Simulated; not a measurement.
The calculation used an electronic-structure code, DFT PBE, scalar-relativistic, plane waves, PAW. All cells share a 420 eV cutoff and Γ-centred k meshes spaced at most about 0.3 Å⁻¹ (about 0.25 or finer for metals, 2π included). No spin polarisation.

Each guess is relaxed in cell and atoms at zero pressure, on a coarse mesh first where it starts far from rest and then on a converged one. The steps can't lower the symmetry of the start, but it can rise. Energies are static (0 K, no zero-point motion).

Two unrelaxed guesses for CsLi3P2:

A.

```yaml
crystal:
  lattice:
    - [3.57450, 2.06374, 3.13808]
    - [-3.57450, 2.06374, 3.13808]
    - [0.00000, -4.12748, 3.13808]
  atoms:
    - { symbol: Cs, position: [0.50000, 0.50000, 0.50000] }
    - { symbol: Li, position: [0.00000, 0.00000, 0.50000] }
    - { symbol: Li, position: [0.50000, 0.00000, 0.00000] }
    - { symbol: Li, position: [0.00000, 0.50000, 0.00000] }
    - { symbol: P, position: [0.22668, 0.22668, 0.22668] }
    - { symbol: P, position: [0.77332, 0.77332, 0.77332] }
```

B.

```yaml
crystal:
  lattice:
    - [6.33153, 0.00000, 0.00000]
    - [-3.16577, 5.48327, 0.00000]
    - [0.00000, 0.00000, 4.27398]
  atoms:
    - { symbol: Cs, position: [0.00000, 0.00000, 0.00000] }
    - { symbol: Li, position: [0.50000, 0.00000, 0.50000] }
    - { symbol: Li, position: [0.00000, 0.50000, 0.50000] }
    - { symbol: Li, position: [0.50000, 0.50000, 0.50000] }
    - { symbol: P, position: [0.33333, 0.66667, 0.50000] }
    - { symbol: P, position: [0.66667, 0.33333, 0.50000] }
```

Question: Which guess leads to the lower structure, and by how much?

Answer: A ends lower, by 0.35 eV/atom. A: R-3m at 23.1 Å³/atom → R-3m at 28.7 Å³/atom; B: P6/mmm at 24.7 Å³/atom → P6/mmm at 29.7 Å³/atom. Counting P atoms around Cs and Li (those within 1.25 times the shortest such distance or 1.15 times the sum of covalent radii; the shortest distance is added where it is long for a bond), the end of A has Cs 2, Li 2 and the end of B has Cs 12 from 4.8 Å, Li 2. The end of A holds P–P pairs (shortest 2.30 Å); in the end of B the shortest P–P distance is 3.32 Å. End of A. Conventional cell: a = 8.090 Å, c = 9.113 Å. Cs has 2 P at 3.41 Å and 12 Li at 3.83–4.04 Å; Li is surrounded by 2 P at 2.36 Å, 2 P at 3.55 Å, 8 Li at 3.83–4.04 Å and 4 Cs at 3.83–4.04 Å; P has 1 P at 2.30 Å, 3 Li at 2.36 Å and 1 Cs at 3.41 Å. End of B. Conventional cell: a = 7.881 Å, c = 3.315 Å. Around Cs lie 2 Cs at 3.32 Å; around Li lie 2 P at 2.27 Å; P is surrounded by 3 Li at 2.27 Å.

Ends held by symmetry can be saddle points.
